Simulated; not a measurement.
# HfSi2 in the ZrSi2-type structure

**The experiment.** The Crystallography Open Database holds a cell as deposited of orthorhombic HfSi2 (space group Cmcm), temperature not stated (1969): axes, shortest first, 3.641, 3.672, 14.570 Å, 16.23 Å³/atom.

Level of theory: DFT, r²SCAN, scalar-relativistic, no spin polarisation; plane waves to 500 eV with PAW datasets, Γ-centred 8×8×8 mesh, 0.05 eV Gaussian smearing; PAW files: the program's generated set soft_2.

```
Hf Si
1.0
     1.82275   -7.31142    0.00000
     1.82275    7.31142    0.00000
     0.00000    0.00000    3.64699
Hf Si
2 4
Cartesian
  1.8227 -1.5483 0.9117
  1.8227 1.5483 2.7352
  1.8227 -6.5392 0.9117
  1.8227 6.5392 2.7352
  1.8227 3.6568 0.9117
  1.8227 -3.6568 2.7352
```

The start was a prototype's sites filled with these elements; the Crystallography Open Database holds the compound in this structure.

The cell above was scaled in volume, and shape and atoms were relaxed at each volume within its symmetry. Energies are counted from the cell above.

```
V (Å³/atom)  ΔE (meV/atom)  P from the stress (GPa)
     15.553          11.16                     5.60
     15.877           2.80                     2.75
     16.201           0.00                     0.01
     16.525           2.59                    -2.54
     16.849          10.10                    -4.84
     17.335          29.55                    -7.90
```

Task: Do the energies and the pressures agree? Compare −ΔE/ΔV between neighbouring points (1 meV/Å³ = 0.1602 GPa) with the mean of their pressures.

Result: 
```json
{"interval (Å³/atom)": "15.55 to 15.88", "−ΔE/ΔV (GPa)": "4.1", "mean P (GPa)": "4.2"}
{"interval (Å³/atom)": "15.88 to 16.20", "−ΔE/ΔV (GPa)": "1.4", "mean P (GPa)": "1.4"}
{"interval (Å³/atom)": "16.20 to 16.53", "−ΔE/ΔV (GPa)": "-1.3", "mean P (GPa)": "-1.3"}
{"interval (Å³/atom)": "16.53 to 16.85", "−ΔE/ΔV (GPa)": "-3.7", "mean P (GPa)": "-3.7"}
{"interval (Å³/atom)": "16.85 to 17.34", "−ΔE/ΔV (GPa)": "-6.4", "mean P (GPa)": "-6.4"}
```
They differ by 0.05 GPa at most.

Task: What do the two routes give for V0, B0 and B0′?

Result: A third-order Birch–Murnaghan fit of the energies: V0 = 16.20 Å³/atom, B0 = 130 GPa, B0′ = 3.0. A polynomial of P in ln V, with B = −dP/d ln V at P = 0: V0 = 16.20 Å³/atom, B0 = 132 GPa, B0′ = 2.4. B0′ isn't converged to its last digit.

B0·V0 = 130.5 GPa × 16.20 Å³ = 13.19 eV/atom sets the scale: near the minimum ΔE ≈ ½ B0 V0 x², with x = V/V0 − 1, and a pressure of 1.3 GPa squeezes the volume by about 1 %. At the ends of the curve: x = −4.0 % predicts 10.5 meV/atom and the run gives 11.2; x = +7.0 % predicts 32.3 meV/atom and the run gives 29.5. Compression costs more and expansion less than the parabola says, since the crystal stiffens as it shrinks; B0′ measures that.

**Comparison.** The computed cell (3.645, 3.647, 14.623 Å, 16.20 Å³/atom) differs from the database's by −0.2 % in volume, about −0.1 % in length. The axes miss by +0.1 %, −0.7 %, +0.4 %, so errors cancel in the volume. 

No spin–orbit coupling, a notable omission for heavy elements. The run is a metal.

Wall-clock times with 6 atoms in the input, where recorded: r2SCAN single point, 66 s; r2SCAN fixed-volume relaxation (5 runs), 62 to 89 s each. They ran on 4 threads of Arm Neoverse V2. Launch command: `dft run input.yaml --threads 4 --pin off --max-ram 7168MiB --backend cpu --events-out ev --progress --plain --runs-dir out`. This isn't a like-for-like benchmark. The hosts were shared, and the program was a development build.
